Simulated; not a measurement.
# Cr: relaxing cell and atoms

Aim: for Cr, 3 runs in a chain (relaxing cell and atoms).

Method: DFT PBE, scalar-relativistic, plane waves, PAW.

**Experimental background.**

From a printed reference work, textbook, for a bulk crystal of Cr at 298 K: lattice constant a 2.884 Å.

The results are compared with them further down.

## 1. The starting structure

The structure is cubic, space group Im-3m (No. 229). Conventional cell: a = 2.884 Å, b = 2.884 Å, c = 2.884 Å, α = 90.00°, β = 90.00°, γ = 90.00°. Cr (site symmetry m-3m) is surrounded by 8 Cr at 2.50 Å.

Structure file:

```cif
data_structure
_symmetry_space_group_name_H-M 'P 1'
_symmetry_Int_Tables_number 1
_cell_length_a 2.8840
_cell_length_b 2.8840
_cell_length_c 2.8840
_cell_angle_alpha 90.000
_cell_angle_beta 90.000
_cell_angle_gamma 90.000
_cell_volume 23.99
loop_
_atom_site_label
_atom_site_type_symbol
_atom_site_fract_x
_atom_site_fract_y
_atom_site_fract_z
_atom_site_occupancy
Cr1 Cr 0.00000 0.00000 0.00000 1
Cr2 Cr 0.50000 0.50000 0.50000 1
```

## 2. Relaxing cell and atoms: Cr, moments +−

Input file input.yaml:

```yaml
crystal:
  lattice:
    - [2.884, 0.0, 0.0]
    - [0.0, 2.884, 0.0]
    - [0.0, 0.0, 2.884]
  atoms:
    - { symbol: Cr, position: [0.0, 0.0, 0.0], spin: 1.0 }
    - { symbol: Cr, position: [0.5, 0.5, 0.5], spin: -1.0 }
magnetization:
  spin_polarized: true
scf:
  occupations: { method: methfessel_paxton, width: 0.1 }
output:
  forces: true
  stress: true
  eigenvalues: true
  populations: true
  write_density: true
  write_potential: true
  elf: true
  volumetric_format: npy
hamiltonian:
  xc: pbe
kpoints:
  mp_grid: { grid: [18, 18, 18] }
relax:
  f_tol: 0.01
  adjacent_minimum: "off"
  cell: { stress_tol: 0.03, fix: [shape] }
```

Started as:

```
> dft run input.yaml --threads 4 --pin off --max-ram 12288MiB --backend cpu --events-out ev --progress --plain --runs-dir out
```

Log:

```text
Warning: RAYON_NUM_THREADS=4 ignored (pool sized by the plan → 4); use --threads N
Engine: dft, x86_64-unknown-linux-gnu
Pseudopotentials: kind: paw
Pseudopotential: Cr, paw, valence charge 14, recommended cutoff 420 eV (normal), Cr.paw
Functional definition: PBE
  parameter kappa = 0.804
  parameter beta = 0.06672455060314922
  exchange = pbe_x(kappa = kappa, mu = beta*pi^2/3)
  correlation = pbe_c(beta = beta)
Crystal: 2 atoms, lattice volume = 23.988 Å³
Basis set: ecut = 420 eV, 461 PW (Γ), exchange–correlation on 40×40×40 points (8 copies of the dense FFT grid, shifted against one another)
Bands: 19, of which v1, the nominal top of the filled ones, is band 14 counted from 1 (13 counted from 0)
Symmetry: 48 space group operations
Space group: Pm-3m (ITA 221), of the structure as read, at distance tolerance 2.9e-5 Å
Magnetic group: BNS 221.97 (UNI 1599), of the structure as read, at distance tolerance 2.9e-5 Å
k-points: 220 of 5832
Non-local potential: Cr, projectors of the file, l = 0: 3, l = 1: 2, l = 2: 3, l = 3: 1
PAW form: soft (Blöchl's): semilocal exchange-correlation on the pseudo side does not see the compensation charge
PAW one-centre angular grid: Cr, 590 points (default); XC on 64 Gauss nodes
Initial density: superposition of atomic densities (chi_scale 0.1, normalization cell)
Starting moments: Σ|m| = 2 μB on 2 of 2 sites
Starting magnetic order: antiferromagnet; a translation exchanges its spin sublattices: spin-degenerate at every k-point
Initial wavefunctions: pseudopotential atomic-orbital guess
Functional: x = pbe(κ = 0.804, μ = 0.2195149727645171), c = pbe(β = 0.06672455060314922)
SCF iter   1: F=—  HF=-6760.054631 eV  |F-HF|=—  |Δ(HF+E_count)|=         —  Δρ=1.20e-1 (↑1.20e-1 ↓1.20e-1)  dr2=1.13e1  dr2_m=5.04e-2  M=0.000 μB ∫|m|=1.443 μB  β_m=0.30  ethr=3.10e-3  ⟨swp⟩=3.1  Hψ=14237  notcnv=0
Mixer restart at iter 1: flushing history
preconditioner: auto → none  [metal: Δε(μ)=0.027 eV  Ē_g=5.064 eV  σ=0.100 eV  W_gap=0.15  n_scr=6 (ndim 8)  ℏωp=26.3 eV  f_vac=0.000  D(μ)=1.02/eV (n_scr^D=6)  sad-step TF]
SCF iter   2: F=—  HF=-6756.685503 eV  |F-HF|=—  |Δ(HF+E_count)|=    3.37e0  Δρ=6.44e-2 (↑6.44e-2 ↓6.44e-2)  dr2=3.45e0  dr2_m=6.84e-3  M=0.000 μB ∫|m|=1.526 μB  β_m=0.45  ethr=3.10e-3  ⟨swp⟩=2.0  Hψ=9501  notcnv=0  defer=184
SCF iter   3: F=—  HF=-6755.460435 eV  |F-HF|=—  |Δ(HF+E_count)|=    1.23e0  Δρ=1.50e-2 (↑1.50e-2 ↓1.50e-2)  dr2=5.60e-2  dr2_m=6.13e-3  M=0.000 μB ∫|m|=1.631 μB  β_m=0.65  ethr=3.10e-3  ⟨swp⟩=2.5  Hψ=8574  notcnv=0  defer=183
SCF iter   4: F=—  HF=-6755.491926 eV  |F-HF|=—  |Δ(HF+E_count)|=         —  Δρ=1.51e-2 (↑1.51e-2 ↓1.51e-2)  dr2=5.53e-4  dr2_m=4.97e-2  M=0.000 μB ∫|m|=1.937 μB  β_m=0.65  ethr=2.00e-4  ⟨swp⟩=2.0  Hψ=9416  notcnv=0  defer=171
Mixer restart at iter 4: flushing history
SCF iter   5: F=—  HF=-6755.496387 eV  |F-HF|=—  |Δ(HF+E_count)|=   4.46e-3  Δρ=1.28e-2 (↑1.28e-2 ↓1.28e-2)  dr2=1.38e-3  dr2_m=3.55e-2  M=0.000 μB ∫|m|=2.093 μB  β_m=0.29  ethr=1.98e-6  ⟨swp⟩=2.0  Hψ=7292  notcnv=0  defer=171
SCF iter   6: F=—  HF=-6755.498168 eV  |F-HF|=—  |Δ(HF+E_count)|=   1.78e-3  Δρ=4.98e-3 (↑4.98e-3 ↓4.98e-3)  dr2=9.46e-3  dr2_m=2.48e-3  M=0.000 μB ∫|m|=2.219 μB  β_m=0.50  ethr=1.98e-6  ⟨swp⟩=2.6  Hψ=8559  notcnv=0  defer=171
SCF iter   7: F=—  HF=-6755.494413 eV  |F-HF|=—  |Δ(HF+E_count)|=   3.76e-3  Δρ=1.45e-3 (↑1.45e-3 ↓1.45e-3)  dr2=3.02e-4  dr2_m=2.35e-4  M=0.000 μB ∫|m|=2.461 μB  β_m=0.72  ethr=1.98e-6  ⟨swp⟩=2.3  Hψ=7630  notcnv=0  defer=171
SCF iter   8: F=—  HF=-6755.495751 eV  |F-HF|=—  |Δ(HF+E_count)|=   1.34e-3  Δρ=8.02e-4 (↑8.02e-4 ↓8.02e-4)  dr2=3.11e-5  dr2_m=1.29e-4  M=0.000 μB ∫|m|=2.416 μB  β_m=0.86  ethr=1.08e-6  ⟨swp⟩=2.0  Hψ=7155  notcnv=0  defer=171
SCF iter   9: F=—  HF=-6755.494406 eV  |F-HF|=—  |Δ(HF+E_count)|=         —  Δρ=2.31e-5 (↑2.31e-5 ↓2.31e-5)  dr2=1.61e-7  dr2_m=1.94e-8  M=0.000 μB ∫|m|=2.441 μB  β_m=0.86  ethr=1.11e-7  ⟨swp⟩=2.0  Hψ=5514  notcnv=0  defer=171
Mixer restart at iter 9: flushing history
iteration 9: the input's own smearing fills from here on; a Gaussian of 0.1 eV has filled iterations ahead of it
iter 10 did not close the SCF: its close was put off until two iterations running show no level that it waits for move by more than its bar (scf_convergence_deferred on its scf_iter line)
SCF iter  10: F=-6755.494391 eV  HF=-6755.494391 eV  |F-HF|=8.80e-9  |Δ(HF+E_count)|=   1.48e-5  S|Δr|=    0.00e0  Δρ=5.20e-6 (↑5.20e-6 ↓5.20e-6)  dr2=6.82e-9  dr2_m=2.79e-9  M=0.000 μB ∫|m|=2.441 μB  β_m=0.91  ethr=3.57e-10  ⟨swp⟩=7.5  Hψ=24913  notcnv=0
iter 11 did not close the SCF: its close was put off until two iterations running show no level that it waits for move by more than its bar (scf_convergence_deferred on its scf_iter line)
SCF iter  11: F=-6755.494391 eV  HF=-6755.494391 eV  |F-HF|=1.12e-8  |Δ(HF+E_count)|=   1.60e-8  S|Δr|=    0.00e0  Δρ=5.63e-6 (↑5.63e-6 ↓5.63e-6)  dr2=1.21e-8  dr2_m=3.37e-9  M=0.000 μB ∫|m|=2.442 μB  β_m=0.91  ethr=2.44e-11  ⟨swp⟩=3.9  Hψ=18910  notcnv=0
SCF iter  12: F=-6755.494391 eV  HF=-6755.494391 eV  |F-HF|=4.34e-9  |Δ(HF+E_count)|=   1.21e-9  S|Δr|=    0.00e0  Δρ=3.06e-6 (↑3.06e-6 ↓3.06e-6)  dr2=4.48e-9  dr2_m=5.54e-10  M=0.000 μB ∫|m|=2.442 μB  ethr=2.44e-11  ⟨swp⟩=3.6  Hψ=18758  notcnv=0
SCF 1 converged in 12 iterations: F = -6755.494391 eV  dr2 = 4.48e-9
relax step   1: F+E_penalty+E_count = -6755.49439149 eV  Δ(F+E_penalty+E_count) = +0.000e0 eV  max|allowed force component| = 1.752e-46 eV/Å  Δτ_max = 0.0000 Å  P = -3.309 GPa  Ω = 23.988 Å³  fix = [alpha, beta, gamma, b/a, c/a]  (12 SCF iters, dr2 threshold 1.00e-7 eV, accepted)
[... 16 lines left out ...]
relax step   2: F+E_penalty+E_count = -6755.49873367 eV  Δ(F+E_penalty+E_count) = -4.342e-3 eV  max|allowed force component| = 8.794e-47 eV/Å  Δτ_max = 0.0000 Å  P = -1.199 GPa  Ω = 23.693 Å³  energy of the carried Pulay correction = +1.630e-4 eV  fix = [alpha, beta, gamma, b/a, c/a]  (8 SCF iters, dr2 threshold 2.00e-7 eV, accepted)
[... 13 lines left out ...]
relax step   3: F+E_penalty+E_count = -6755.49940812 eV  Δ(F+E_penalty+E_count) = -6.744e-4 eV  max|allowed force component| = 8.815e-47 eV/Å  Δτ_max = 0.0000 Å  P = +0.076 GPa  Ω = 23.529 Å³  energy of the carried Pulay correction = +2.547e-4 eV  fix = [alpha, beta, gamma, b/a, c/a]  (8 SCF iters, dr2 threshold 2.00e-7 eV, accepted)
[... 10 lines left out ...]
relax step   4: F+E_penalty+E_count = -6755.49940506 eV  Δ(F+E_penalty+E_count) = +3.060e-6 eV  max|allowed force component| = 7.051e-46 eV/Å  Δτ_max = 0.0000 Å  P = -0.000 GPa  Ω = 23.538 Å³  energy of the carried Pulay correction = +2.494e-4 eV  fix = [alpha, beta, gamma, b/a, c/a]  (6 SCF iters, dr2 threshold 1.45e-8 eV, accepted)
[... 11 lines left out ...]
relax step   5: F+E_penalty+E_count = -6755.49917035 eV  Δ(F+E_penalty+E_count) = +2.347e-4 eV  max|allowed force component| = 7.051e-46 eV/Å  Δτ_max = 0.0000 Å  P = -0.004 GPa  Ω = 23.538 Å³  fix = [alpha, beta, gamma, b/a, c/a]  stress off target by 3.67e-3 GPa on what of the cell is left free  SCF on the basis re-selected at this cell (its energy is not comparable with the rows above)  (7 SCF iters)
basis re-selected at this cell: Δ(F+E_penalty+E_count) = +2.347e-4 eV, ΔP = -0.004 GPa vs the last step (what re-selecting the basis moved, of the pressure what is left beyond the Pulay correction that the steps carried, after the strain that the cell walked since its last selection, with what the two solves' SCF thresholds leave and, on support functions, any second-order correction that the steps lacked; it is no measure of the basis error at this ecutwfc). This SCF's stress stands 3.67e-3 GPa from its target on what of the cell is left free (relax.cell.stress_tol is 3.00e-2 GPa) and its largest allowed force component is 7.05e-46 eV/Å (relax.f_tol is 1.00e-2 eV/Å): within both
SCF converged after 7 iterations
Stability not checked: this state was not tested for a lower state beside it, because cold or Methfessel-Paxton smearing, or corrected tetrahedra, fill the levels in a way that the test cannot read (fill_not_monotonic; see scf.lower_state_search)
Magnetization: 0.0000 μB (14.0000 up, 14.0000 down)
Absolute magnetization: 2.1891 μB (∫|ρ↑−ρ↓|, with the PAW one-centre terms)
Spin contamination: 0.4703 ħ² per cell (⟨S²⟩ above its minimum at these occupations)
Per-site moments (μB) at R_I (Å): [(1.0210453581284555, 1.0237929789873956), (-1.0210453581284555, 1.0237929789873956)]
Free energy (F): -6755.499170 eV
Harris-Foulkes:  -6755.499170 eV  (|F-HF|=0.00e0)
Internal energy: -6755.499562 eV  (E = F + TS)
E sigma→0 (E₀):  -6755.499268 eV
Entropy (-TS):   0.000392 eV (0.196 meV/atom)
Fermi energy:    18.996625 eV
--- Per-component energies (eV) ---
  E_band       = -298.239103
  E_kinetic    = 686.397301
  E_local      = -2384.700678  (includes V_loc(G=0)·N_el)
  E_nonlocal   = 157.554032
  E_hartree    = 1039.529578
  E_xc         = -280.257543
  E_vxc        = -357.565902  (∫ρ·V_xc dr)
  E_paw        = -2390.087114  (= ΣΔE_a)
  E_vpaw       = -478.983702  (= ΣTr[D̂ρ^β])
  E_aug_tail   = 0.000687  (compensation charges beyond the density's cutoff)
  E_ewald      = -3583.935825
  E_smearing   = 0.000392  (= −TS)
  E_closure    = 0.000000  (closes the sum)
  Σ components = -6755.499170   (vs F -6755.499170, Δ=0.00e0)
--- Forces (eV/Å), atoms counted from 1 ---
  atom   1  Cr     0.00000000     0.00000000    -0.00000000
  atom   2  Cr     0.00000000     0.00000000     0.00000000
  max |Σ_I F_I| component: 1.64e-29 eV/Å
--- Stress (GPa, compression-positive) ---
       -0.003672      -0.000000      -0.000000
       -0.000000      -0.003672      -0.000000
       -0.000000      -0.000000      -0.003672
  P = ⅓ Tr σ = -0.0037 GPa (-0.037 kbar)
--- Band table (eV; the first three rows and the last of 440) ---
  k-point 0 ↑: bands = ["-53.1539", "-52.0073", "-24.4783", "-24.4783", "-24.4783", "-23.2396", "-23.2396", "-23.2396", "11.2003", "14.8334", "14.8334", "18.1337", "18.1337", "18.1337", "20.2689", "20.2689", "21.6289", "21.6289", "21.6289"]
  k-point 1 ↑: bands = ["-53.1527", "-52.0076", "-24.4809", "-24.4758", "-24.4758", "-23.2469", "-23.2415", "-23.2415", "11.2673", "14.8678", "14.8712", "18.1290", "18.1290", "18.1551", "20.2219", "20.2868", "21.5397", "21.5397", "21.6024"]
  k-point 2 ↑: bands = ["-53.1495", "-52.0084", "-24.4883", "-24.4687", "-24.4687", "-23.2680", "-23.2471", "-23.2471", "11.4661", "14.9706", "14.9795", "18.1165", "18.1165", "18.2186", "20.0831", "20.3392", "21.2950", "21.2950", "21.5243"]
  k-point 219 ↓: bands = ["-53.0856", "-51.9858", "-24.5295", "-24.5295", "-24.5295", "-23.4525", "-23.4525", "-23.4525", "16.4433", "16.4433", "16.4433", "17.1226", "17.1226", "17.1226", "20.2028", "20.2028", "21.0834", "21.0834", "29.0393"]
--- Relaxed structure (4 steps of the walk, 4 accepted, 1 SCFs on fresh bases) ---
  F+E_penalty+E_count = -6755.49917035 eV   max|allowed force component| = 7.051e-46 eV/Å   (the final SCF, on the basis selected at the relaxed cell)
  cell:  # Å, volume = 23.5382 Å³
    - [2.865877100668226, 7.58260294090671e-98, 9.799119999479746e-98]
    - [7.58260294090671e-98, 2.865877100668226, 0.0]
    - [9.799119999479746e-98, 0.0, 2.865877100668226]
  atoms:
    - { symbol: Cr, position: [0.0, 0.0, 0.0] }
    - { symbol: Cr, position: [0.5, 0.5, 0.5] }
--- Löwdin populations: 2 sites ---
  site symbol       q [e]    m [muB]
     0     Cr     13.9012     1.1565
     1     Cr     13.9012    -1.1565
  spilling = 0.007058 (of n_electrons = 28.000000)
```

Run time: 8.8 s. Hardware: 4 threads of Intel Xeon Platinum 8488C (Sapphire Rapids), shared host; peak memory 0.52 GiB.

Relaxation path:

| step | E - E(step 1) (eV/cell) | largest force component (eV/Å) | pressure (GPa) | volume (Å³) |
| --- | --- | --- | --- | --- |
| 1 | 0.0000 | 0.0000 | -3.31 | 23.99 |
| 2 | -0.0043 | 0.0000 | -1.20 | 23.69 |
| 3 | -0.0050 | 0.0000 | 0.08 | 23.53 |
| 4 | -0.0050 | 0.0000 | 0.00 | 23.54 |
| 5 | -0.0048 | 0.0000 | 0.00 | 23.54 |

Step 1 is the start. Step 5 repeats the geometry before it on a plane-wave basis chosen anew for that cell, so its energy need not be comparable with the rows above.

|  | before | after | change |
| --- | --- | --- | --- |
| a (Å) | 2.884 | 2.866 | -0.6 % |
| b (Å) | 2.884 | 2.866 | -0.6 % |
| c (Å) | 2.884 | 2.866 | -0.6 % |
| volume (Å³/atom) | 11.99 | 11.77 | -1.9 % |
| shortest distance (Å) | 2.498 | 2.482 | -0.6 % |
| space group (0.01 Å) | Im-3m | Im-3m | same |

Forces and stress were held to the start's 48 operations: a distortion of lower symmetry was not tested.

Per atom:

```csv
atom,moment in the atom's sphere (μB),Löwdin electrons
Cr1,1.02,13.90
Cr2,-1.02,13.90
```

The Löwdin counts miss 0.20 of the 28 electrons, which the atomic orbitals do not span, so they are no charges.

Density in a lattice plane of the grid's cell (edges 2.87 and 2.87 Å, at 0.000 of the third edge), which holds Cr.

Values in e/Å³, 12 rows by 12 columns:
```
16.77 12.47  5.62  1.52  0.41  0.29  0.27  0.29  0.41  1.52  5.62 12.47
 7.42  5.62  2.67  0.87  0.36  0.29  0.28  0.29  0.36  0.87  2.67  5.62
 1.91  1.52  0.87  0.46  0.32  0.29  0.28  0.29  0.32  0.46  0.87  1.52
 0.43  0.41  0.36  0.32  0.29  0.28  0.28  0.28  0.29  0.32  0.36  0.41
 0.29  0.29  0.29  0.29  0.28  0.28  0.28  0.28  0.28  0.29  0.29  0.29
 0.27  0.27  0.28  0.28  0.28  0.28  0.27  0.28  0.28  0.28  0.28  0.27
 0.29  0.29  0.29  0.29  0.28  0.28  0.28  0.28  0.28  0.29  0.29  0.29
 0.43  0.41  0.36  0.32  0.29  0.28  0.28  0.28  0.29  0.32  0.36  0.41
 1.91  1.52  0.87  0.46  0.32  0.29  0.28  0.29  0.32  0.46  0.87  1.52
 7.42  5.62  2.67  0.87  0.36  0.29  0.28  0.29  0.36  0.87  2.67  5.62
16.77 12.47  5.62  1.52  0.41  0.29  0.27  0.29  0.41  1.52  5.62 12.47
22.70 16.77  7.42  1.91  0.43  0.29  0.27  0.29  0.43  1.91  7.42 16.77
```
Columns run along the first of these edges and rows up along the second, over one cell in 12 and 12 even steps from the bottom left corner. Atoms in the plane (fractional): Cr at (0.00, 0.00).

ELF in the same plane.

Ten even steps from ' ' (0.10) to '@' (0.95):
```
@@@@@@%%##++::      ..------..      ::++##%%@@@@
@@@@%%%%**==::    ..::------::..    ::==**%%%%@@
%%####**++--..    ..::--==--::..    ..--++**####
++++++==--........::--======--::........--==++++
::::::..........::----======----::..........::::
          ....::----==========----::....        
        ....::----==============----::....      
......::::----======================----::::....
::::------============------============------::
--------============----------============------
::::------============------============------::
......::::----======================----::::....
        ....::----==============----::....      
          ....::----==========----::....        
::::::..........::----======----::..........::::
++++++==--........::--======--::........--==++++
%%####**++--..    ..::--==--::..    ..--++**####
@@@@%%%%**==::    ..::------::..    ::==**%%%%@@
@@@@@@%%##++::      ..------..      ::++##%%@@@@
@@@@@@%%##++::      ..::--::..      ::++##%%@@@@
```
Columns run along the first of these edges and rows up along the second, over one cell in 24 and 20 even steps from the bottom left corner. Atoms in the plane (fractional): Cr at (0.00, 0.00).

Both are smooth fields of the valence electrons: close to the nuclei they are not physical.

Spin density (up less down) in a lattice plane of the grid's cell (edges 2.87 and 2.87 Å, at 0.000 of the third edge), which holds Cr.

Ten even steps from ' ' (-0.02 e/Å³) to '@' (1.73 e/Å³):
```
%%##**==::..                          ..::==**##
**++==--::..                          ..::--==++
----::::....                          ....::::--
..........                              ........
                                                
                                                
                                                
                                                
                                                
                                                
                                                
                                                
                                                
                                                
                                                
..........                              ........
----::::....                          ....::::--
**++==--::..                          ..::--==++
%%##**==::..                          ..::==**##
@@%%##==::..                          ..::==##%%
```
Columns run along the first of these edges and rows up along the second, over one cell in 24 and 20 even steps from the bottom left corner. Atoms in the plane (fractional): Cr at (0.00, 0.00).

Maxima of ELF outside the ion cores: 0.49 between the atoms, 1.5 Å from Cr.

[end of part 1 of 2]
